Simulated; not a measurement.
Theory: DFT PBE, scalar-relativistic, plane waves, PAW. All cells share a 420 eV cutoff and Γ-centred k meshes spaced about 0.3 Å⁻¹ or finer (0.25 for metals, 2π included). No spin polarisation.

Relaxed structures of SnGeTe₃, with energies over the first row. Coordination counts Te atoms around Ge and Sn (those within 1.25 times the shortest such distance or 1.15 times the sum of covalent radii; a plus sign parts nearer from farther groups).

```
#                form                        sites  V (Å³/atom)  coordination  ΔE (meV/atom)
1                P3m1  Sn 1a; Ge 1b; Te 1b, 1c, 1a         30.7  Sn 6, Ge 3+3              0
2                 R3c         Sn 6a; Ge 6a; Te 18b         32.8    Sn 6, Ge 6             89
3  ilmenite type, R-3         Sn 6c; Ge 6c; Te 18f         32.6    Sn 6, Ge 6             92
```

A further structure, relaxed alike:

```xyz
10
Lattice="3.6177 2.0887 7.3880 -3.6177 2.0887 7.3880 0.0000 -4.1774 7.3880" Properties=species:S:1:pos:R:3 pbc="T T T"
Sn    0.0000    0.0000    7.3834
Sn    0.0000    0.0000   14.7806
Ge    0.0000    0.0000    1.2356
Ge    0.0000    0.0000   20.9284
Te   -2.3661   -0.0700    9.4162
Te    1.2437   -2.0141    9.4162
Te    2.3661    0.0700   12.7478
Te   -1.2437    2.0141   12.7478
Te    1.1224    2.0842    9.4162
Te   -1.1224   -2.0842   12.7478
```

Task: Where does it fall in the ranking, and at what energy?

Result: It is the lowest, 27 meV/atom below row 1, with space group R-3 (No. 148) and 33.5 Å³/atom. Counting Te atoms around Ge and Sn, this cell has Sn 6, Ge 3 and row 1 has Sn 6, Ge 3+3. This cell holds Ge–Ge pairs (shortest 2.47 Å); in row 1 the shortest Ge–Ge distance is 4.19 Å. Sn is surrounded by 6 Te at 3.12 Å; Ge is surrounded by 1 Ge at 2.47 Å and 3 Te at 2.62 Å; Te is surrounded by 1 Ge at 2.62 Å and 2 Sn at 3.12 Å.

For metals, differences of a few meV/atom aren't resolved. Weakly bound directions are ill-defined at this level, which has no dispersion term (R-3 at 33.5 Å³/atom, P3m1), and this can change margins and order among such cells. These runs have no spin–orbit coupling, which can matter for Te. Cells relaxed within their symmetry can be saddle points. Some structure types and database cells were kept out of the candidates from the start, so a known form may be missing.

Cost: 4 of the runs behind this (PBE cell relaxation; inputs of 5 to 10 atoms) took 7.6 to 17 min of wall time each, on one thread of Intel Xeon at 2.5 GHz (Skylake/Cascade Lake). Launch command: `dft run input.yaml --threads 1 --pin off --max-ram 2560MiB --backend cpu --events-out ev --progress --plain --runs-dir out`. The hosts were shared, and the program was a development build.
